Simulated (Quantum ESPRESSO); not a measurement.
# H on fcc sites of Ni(111), stepped through the coverage, part 9 of 10

Aim: how the results for H on fcc sites of Ni(111) change with the coverage.

Quantum ESPRESSO 7.5; plane-wave DFT, PBE, GBRV ultrasoft pseudopotentials.

So far. Step 9 (Relaxation with pw.x, 0.75 ML): The relaxation lowers the energy by 7 meV an atom. On the free atoms the largest force ends at 0.031 eV/Å. Step 10 (Ground state, 0.75 ML): Inside the slab this potential holds the local part of the pseudopotentials, which can be repulsive at the nuclei; only its value in the vacuum has a meaning of its own.

### Step 11. Relaxing the ions, 1 ML

System of this step: Ni(111), 3 layers, 1 sites a cell, 1 H on fcc sites. The cell holds 4 atoms: 3 Ni and 1 H. Cell: a = 2.487 Å, b = 2.487 Å, c = 18.826 Å, α = 90.0°, β = 90.0°, γ = 60.0°. It derives from Ni. Vacuum lies along c.

Input file m7.relax.in:

```
&control
  prefix = 'm7.relax'
  outdir = './out'
  pseudo_dir = './pseudo'
  nstep = 70
  forc_conv_thr = 0.0015
  calculation = 'relax'
/
&system
  ibrav = 0
  nat = 4
  ntyp = 2
  ecutwfc = 40
  ecutrho = 200
  occupations = 'smearing'
  smearing = 'mv'
  degauss = 0.02
  nspin = 2
  starting_magnetization(1) = 0.12
/
&electrons
  conv_thr = 1e-07
  mixing_beta = 0.3
  electron_maxstep = 120
  mixing_mode = 'local-TF'
/
&ions
/
ATOMIC_SPECIES
  Ni  58.6934  ni_pbe_v1.4.uspp.F.UPF
  H   1.0080  h_pbe_v1.4.uspp.F.UPF
CELL_PARAMETERS angstrom
  2.48728422466649 0.00000000000000 0.00000000000000
  1.24364211233325 2.15405132499346 0.00000000000000
  0.00000000000000 0.00000000000000 18.82603589454892
ATOMIC_POSITIONS crystal
  Ni  0.000000000000 0.000000000000 0.371566804386 0 0 0
  Ni  0.333333333400 0.333333333400 0.479441827923 0 0 0
  Ni  0.666666666700 0.666666666700 0.587316851460
  H   0.000000000000 0.000000000000 0.628433195614
K_POINTS automatic
  10 10 1 0 0 0
```

On the command line:

```sh
> OMP_NUM_THREADS=1 mpirun -n 16 pw.x -nk 4 -in m7.relax.in > m7.relax.out
```

What it wrote:

```text
[banner, memory and clock lines left out]
Program PWSCF v.7.5 starts
[...]
Message from routine setup:
[...]
number of electrons       =        55.00
     number of Kohn-Sham states=           34
     kinetic-energy cutoff     =      40.0000  Ry
     charge density cutoff     =     200.0000  Ry
[...]
number of k points=    14  Marzari-Vanderbilt smearing, width (Ry)=  0.0200
[...]
Dense  grid:    32477 G-vectors     FFT dimensions: (  24,  24, 162)
[...]
negative rho (up, down):  8.308E-04 6.454E-04
     Starting wfcs are   40 randomized atomic wfcs
[...]
negative rho (up, down):  8.862E-02 8.988E-02
[...]
estimated scf accuracy    <     560.74200451 Ry
     total magnetization       =     0.42 Bohr mag/cell
     absolute magnetization    =     0.50 Bohr mag/cell
[...]
negative rho (up, down):  6.669E-02 6.650E-02
[...]
estimated scf accuracy    <      37.01786538 Ry
     total magnetization       =     2.61 Bohr mag/cell
     absolute magnetization    =     2.89 Bohr mag/cell
[...]
negative rho (up, down):  4.642E-02 4.628E-02
[...]
estimated scf accuracy    <      10.19618981 Ry
     total magnetization       =     2.85 Bohr mag/cell
     absolute magnetization    =     3.10 Bohr mag/cell
[...]
negative rho (up, down):  1.776E-02 1.773E-02
[...]
estimated scf accuracy    <       1.60122747 Ry
     total magnetization       =     2.30 Bohr mag/cell
     absolute magnetization    =     2.69 Bohr mag/cell
[...]
negative rho (up, down):  8.415E-03 8.492E-03
[...]
estimated scf accuracy    <       0.90666761 Ry
     total magnetization       =     2.14 Bohr mag/cell
     absolute magnetization    =     2.45 Bohr mag/cell
[...]
estimated scf accuracy    <       0.29072547 Ry
     total magnetization       =     2.07 Bohr mag/cell
     absolute magnetization    =     2.37 Bohr mag/cell
[...]
negative rho (up, down):  1.563E-03 1.571E-03
[...]
estimated scf accuracy    <       0.18287860 Ry
     total magnetization       =     1.87 Bohr mag/cell
     absolute magnetization    =     2.17 Bohr mag/cell
[...]
negative rho (up, down):  5.578E-04 5.633E-04
[...]
estimated scf accuracy    <       0.11877448 Ry
     total magnetization       =     1.60 Bohr mag/cell
     absolute magnetization    =     1.89 Bohr mag/cell
[...]
estimated scf accuracy    <       0.09284651 Ry
     total magnetization       =     1.59 Bohr mag/cell
     absolute magnetization    =     1.86 Bohr mag/cell
[...]
negative rho (up, down):  1.222E-02 1.152E-02
[...]
estimated scf accuracy    <       0.12298905 Ry
     total magnetization       =     1.57 Bohr mag/cell
     absolute magnetization    =     1.82 Bohr mag/cell
[...]
negative rho (up, down):  4.317E-03 3.819E-03
[...]
estimated scf accuracy    <       0.11754949 Ry
     total magnetization       =     1.61 Bohr mag/cell
     absolute magnetization    =     1.78 Bohr mag/cell
[...]
negative rho (up, down):  2.044E-02 1.957E-02
[...]
estimated scf accuracy    <       0.05721712 Ry
     total magnetization       =     1.60 Bohr mag/cell
     absolute magnetization    =     1.79 Bohr mag/cell
[...]
negative rho (up, down):  1.312E-02 1.228E-02
[...]
estimated scf accuracy    <       0.04844850 Ry
     total magnetization       =     1.62 Bohr mag/cell
     absolute magnetization    =     1.83 Bohr mag/cell
[...]
negative rho (up, down):  1.168E-02 1.087E-02
[...]
estimated scf accuracy    <       0.03727100 Ry
     total magnetization       =     1.62 Bohr mag/cell
     absolute magnetization    =     1.85 Bohr mag/cell
[...]
negative rho (up, down):  8.396E-03 7.907E-03
[...]
estimated scf accuracy    <       0.00263970 Ry
     total magnetization       =     1.61 Bohr mag/cell
     absolute magnetization    =     1.85 Bohr mag/cell
[...]
negative rho (up, down):  5.399E-03 5.259E-03
[...]
estimated scf accuracy    <       0.00139699 Ry
     total magnetization       =     1.62 Bohr mag/cell
     absolute magnetization    =     1.87 Bohr mag/cell
[...]
negative rho (up, down):  3.102E-03 3.072E-03
[...]
estimated scf accuracy    <       0.00077535 Ry
     total magnetization       =     1.64 Bohr mag/cell
     absolute magnetization    =     1.88 Bohr mag/cell
[...]
negative rho (up, down):  2.116E-03 2.116E-03
[...]
estimated scf accuracy    <       0.00064680 Ry
     total magnetization       =     1.64 Bohr mag/cell
     absolute magnetization    =     1.87 Bohr mag/cell
[...]
negative rho (up, down):  1.263E-03 1.272E-03
[...]
estimated scf accuracy    <       0.00037161 Ry
     total magnetization       =     1.63 Bohr mag/cell
     absolute magnetization    =     1.87 Bohr mag/cell
[...]
negative rho (up, down):  6.842E-04 7.007E-04
[...]
estimated scf accuracy    <       0.00009611 Ry
     total magnetization       =     1.63 Bohr mag/cell
     absolute magnetization    =     1.87 Bohr mag/cell
[...]
negative rho (up, down):  6.599E-04 6.813E-04
[...]
estimated scf accuracy    <       0.00001123 Ry
     total magnetization       =     1.63 Bohr mag/cell
     absolute magnetization    =     1.87 Bohr mag/cell
[...]
negative rho (up, down):  4.077E-04 4.525E-04
[...]
estimated scf accuracy    <       0.00000533 Ry
     total magnetization       =     1.63 Bohr mag/cell
     absolute magnetization    =     1.87 Bohr mag/cell
[...]
negative rho (up, down):  3.263E-04 3.739E-04
[...]
estimated scf accuracy    <       0.00000145 Ry
     total magnetization       =     1.63 Bohr mag/cell
     absolute magnetization    =     1.87 Bohr mag/cell
[...]
negative rho (up, down):  2.738E-04 3.250E-04
[...]
estimated scf accuracy    <       0.00000090 Ry
     total magnetization       =     1.64 Bohr mag/cell
     absolute magnetization    =     1.87 Bohr mag/cell
[...]
negative rho (up, down):  2.701E-04 3.212E-04
[...]
estimated scf accuracy    <       0.00000038 Ry
     total magnetization       =     1.64 Bohr mag/cell
     absolute magnetization    =     1.87 Bohr mag/cell
[...]
negative rho (up, down):  2.684E-04 3.190E-04
[...]
estimated scf accuracy    <       0.00000012 Ry
     total magnetization       =     1.64 Bohr mag/cell
     absolute magnetization    =     1.87 Bohr mag/cell
[...]
negative rho (up, down):  2.357E-04 2.876E-04
[...]
the Fermi energy is     2.5723 ev
!    total energy              =   -1030.93867123 Ry
[...]
absolute magnetization    =     1.89 Bohr mag/cell
[...]
negative rho (up, down):  2.380E-04 2.906E-04
[...]
estimated scf accuracy    <          9.7E-09 Ry
     total magnetization       =     1.65 Bohr mag/cell
     absolute magnetization    =     1.89 Bohr mag/cell
[...]
negative rho (up, down):  2.366E-04 2.891E-04
[...]
the Fermi energy is     2.5740 ev
!    total energy              =   -1030.93969805 Ry
     estimated scf accuracy    <          2.5E-09 Ry
     smearing contrib. (-TS)   =       0.00020390 Ry
     internal energy E=F+TS    =   -1030.93990195 Ry
[...]
one-electron contribution =   -6119.26927180 Ry
     hartree contribution      =    3064.64878661 Ry
     xc contribution           =    -107.35349256 Ry
     ewald contribution        =    2131.03407579 Ry
     total magnetization       =     1.65 Bohr mag/cell
     absolute magnetization    =     1.89 Bohr mag/cell
     convergence has been achieved in  16 iterations
     negative rho (up, down):  2.366E-04 2.891E-04
[...]
Total force =     0.008940     Total SCF correction =     0.000005
[...]
negative rho (up, down):  2.684E-04 2.600E-04
[...]
negative rho (up, down):  2.402E-04 2.655E-04
[...]
estimated scf accuracy    <       0.01236798 Ry
     total magnetization       =     1.64 Bohr mag/cell
     absolute magnetization    =     1.88 Bohr mag/cell
[...]
negative rho (up, down):  2.318E-04 2.607E-04
[...]
estimated scf accuracy    <       0.01020669 Ry
     total magnetization       =     1.67 Bohr mag/cell
     absolute magnetization    =     1.90 Bohr mag/cell
[...]
negative rho (up, down):  2.221E-04 2.555E-04
[...]
estimated scf accuracy    <       0.00127112 Ry
     total magnetization       =     1.66 Bohr mag/cell
     absolute magnetization    =     1.89 Bohr mag/cell
[...]
negative rho (up, down):  1.815E-04 2.353E-04
[...]
estimated scf accuracy    <       0.00088320 Ry
     total magnetization       =     1.65 Bohr mag/cell
     absolute magnetization    =     1.89 Bohr mag/cell
[...]
negative rho (up, down):  1.754E-04 2.274E-04
[...]
estimated scf accuracy    <       0.00004647 Ry
     total magnetization       =     1.66 Bohr mag/cell
     absolute magnetization    =     1.90 Bohr mag/cell
[...]
negative rho (up, down):  1.675E-04 2.150E-04
[...]
estimated scf accuracy    <       0.00003529 Ry
     total magnetization       =     1.66 Bohr mag/cell
     absolute magnetization    =     1.90 Bohr mag/cell
[...]
negative rho (up, down):  1.678E-04 2.145E-04
[...]
estimated scf accuracy    <       0.00000881 Ry
     total magnetization       =     1.66 Bohr mag/cell
     absolute magnetization    =     1.90 Bohr mag/cell
[...]
negative rho (up, down):  1.775E-04 2.284E-04
[...]
estimated scf accuracy    <       0.00000422 Ry
     total magnetization       =     1.66 Bohr mag/cell
     absolute magnetization    =     1.90 Bohr mag/cell
[...]
negative rho (up, down):  1.835E-04 2.348E-04
[...]
estimated scf accuracy    <       0.00000034 Ry
     total magnetization       =     1.66 Bohr mag/cell
     absolute magnetization    =     1.90 Bohr mag/cell
[...]
negative rho (up, down):  2.102E-04 2.624E-04
[...]
estimated scf accuracy    <       0.00000040 Ry
     total magnetization       =     1.66 Bohr mag/cell
     absolute magnetization    =     1.90 Bohr mag/cell
[...]
negative rho (up, down):  2.177E-04 2.702E-04
[...]
estimated scf accuracy    <       0.00000035 Ry
[...]
the Fermi energy is     2.5749 ev
!    total energy              =   -1030.94005968 Ry
     estimated scf accuracy    <          3.9E-10 Ry
     smearing contrib. (-TS)   =       0.00017902 Ry
     internal energy E=F+TS    =   -1030.94023871 Ry
[...]
one-electron contribution =   -6115.60786318 Ry
     hartree contribution      =    3062.81865732 Ry
     xc contribution           =    -107.34078929 Ry
     ewald contribution        =    2129.18975644 Ry
     total magnetization       =     1.67 Bohr mag/cell
     absolute magnetization    =     1.91 Bohr mag/cell
     convergence has been achieved in  16 iterations
     negative rho (up, down):  2.351E-04 2.879E-04
[...]
Total force =     0.009069     Total SCF correction =     0.000025
[...]
negative rho (up, down):  2.603E-04 2.621E-04
[...]
negative rho (up, down):  3.073E-04 3.290E-04
[...]
estimated scf accuracy    <       0.05279841 Ry
     total magnetization       =     1.71 Bohr mag/cell
     absolute magnetization    =     1.95 Bohr mag/cell
[...]
negative rho (up, down):  3.354E-04 3.626E-04
[...]
estimated scf accuracy    <       0.03110176 Ry
     total magnetization       =     1.65 Bohr mag/cell
     absolute magnetization    =     1.89 Bohr mag/cell
[...]
negative rho (up, down):  3.726E-04 4.043E-04
[...]
estimated scf accuracy    <       0.01231268 Ry
     total magnetization       =     1.69 Bohr mag/cell
     absolute magnetization    =     1.93 Bohr mag/cell
[...]
negative rho (up, down):  6.434E-04 6.839E-04
[...]
estimated scf accuracy    <       0.00716744 Ry
     total magnetization       =     1.69 Bohr mag/cell
     absolute magnetization    =     1.93 Bohr mag/cell
[...]
negative rho (up, down):  6.697E-04 7.087E-04
[...]
estimated scf accuracy    <       0.00024786 Ry
     total magnetization       =     1.68 Bohr mag/cell
     absolute magnetization    =     1.92 Bohr mag/cell
[...]
negative rho (up, down):  7.234E-04 7.555E-04
[...]
estimated scf accuracy    <       0.00004175 Ry
     total magnetization       =     1.68 Bohr mag/cell
     absolute magnetization    =     1.92 Bohr mag/cell
[...]
negative rho (up, down):  7.061E-04 7.370E-04
[...]
estimated scf accuracy    <       0.00011347 Ry
     total magnetization       =     1.68 Bohr mag/cell
     absolute magnetization    =     1.92 Bohr mag/cell
[...]
negative rho (up, down):  5.453E-04 5.859E-04
[...]
estimated scf accuracy    <       0.00003845 Ry
     total magnetization       =     1.68 Bohr mag/cell
     absolute magnetization    =     1.92 Bohr mag/cell
[...]
negative rho (up, down):  4.869E-04 5.303E-04
[...]
estimated scf accuracy    <       0.00001022 Ry
     total magnetization       =     1.68 Bohr mag/cell
     absolute magnetization    =     1.92 Bohr mag/cell
[...]
negative rho (up, down):  3.455E-04 3.927E-04
[...]
estimated scf accuracy    <       0.00000261 Ry
     total magnetization       =     1.68 Bohr mag/cell
     absolute magnetization    =     1.92 Bohr mag/cell
[...]
negative rho (up, down):  2.874E-04 3.351E-04
[...]
estimated scf accuracy    <       0.00000083 Ry
     total magnetization       =     1.68 Bohr mag/cell
     absolute magnetization    =     1.92 Bohr mag/cell
[...]
negative rho (up, down):  2.499E-04 2.994E-04
[...]
estimated scf accuracy    <       0.00000037 Ry
     total magnetization       =     1.68 Bohr mag/cell
     absolute magnetization    =     1.92 Bohr mag/cell
[...]
negative rho (up, down):  2.362E-04 2.869E-04
[...]
estimated scf accuracy    <       0.00000020 Ry
     total magnetization       =     1.68 Bohr mag/cell
     absolute magnetization    =     1.92 Bohr mag/cell
[...]
negative rho (up, down):  2.328E-04 2.844E-04
[...]
estimated scf accuracy    <       0.00000013 Ry
     total magnetization       =     1.68 Bohr mag/cell
     absolute magnetization    =     1.92 Bohr mag/cell
[...]
negative rho (up, down):  2.303E-04 2.829E-04
[...]
estimated scf accuracy    <       0.00000014 Ry
     total magnetization       =     1.68 Bohr mag/cell
     absolute magnetization    =     1.92 Bohr mag/cell
[...]
negative rho (up, down):  2.308E-04 2.835E-04
[...]
estimated scf accuracy    <          3.3E-09 Ry
     total magnetization       =     1.68 Bohr mag/cell
     absolute magnetization    =     1.92 Bohr mag/cell
[...]
```

Elapsed: 51 s, on 16 MPI ranks of Arm Neoverse V2, shared host; peak memory 0.94 GiB; 14 min of CPU time.

Step by step:

```
step  energy less that of the first step (eV)  largest force (eV/Å)
   1                                   0.0000                0.4701
   2                                  -0.0052                0.4062
   3                                  -0.0095                0.3264
   4                                  -0.0140                0.2242
   5                                  -0.0174                0.1879
   6                                  -0.0189                0.2320
   7                                  -0.0207                0.2322
   8                                  -0.0234                0.1691
   9                                  -0.0247                0.0662
  10                                  -0.0250                0.0135
```

The atoms that moved most (Å):

```
atom     dx     dy     dz  length
  H4  0.000  0.000  0.128   0.128
 Ni3  0.000  0.000  0.037   0.037
```

Final coordinates:

```cif
data_structure
_symmetry_space_group_name_H-M 'P 1'
_symmetry_Int_Tables_number 1
_cell_length_a 2.4873
_cell_length_b 2.4873
_cell_length_c 18.8260
_cell_angle_alpha 90.000
_cell_angle_beta 90.000
_cell_angle_gamma 60.000
_cell_volume 100.86
loop_
_atom_site_label
_atom_site_type_symbol
_atom_site_fract_x
_atom_site_fract_y
_atom_site_fract_z
_atom_site_occupancy
Ni1 Ni 0.00000 0.00000 0.37157 1
Ni2 Ni 0.33333 0.33333 0.47944 1
Ni3 Ni 0.66667 0.66667 0.58927 1
H4 H 0.00000 0.00000 0.63525 1
```

The relaxation lowers the energy by 6 meV an atom. On the free atoms the largest force ends at 0.013 eV/Å.

This step gave:

- free energy: -14026.6602 eV
- Fermi energy: 2.568 eV
- magnetization: 1.69 μB
- absolute magnetization: 1.93 μB
- site moments: 0.7399, 0.7191, 0.2025, -0.0042 μB

(Part 9 of 10 ends here.)

[Logs are printed without paths, hosts, clocks, repeated set-up lines and the standing remarks that a program may print on its own settings, such as how far it seeks lower states.]

[Hosts, paths, dates, database ids (printed as entryN), source tags and the programs' standing remarks are cut or masked in the printed files.]

[Maps of the electrostatic potential energy from the unnamed code leave out the sawtooth potential of an applied field or a dipole correction, so their vacuum need not be flat; planar profiles and work functions include it.]
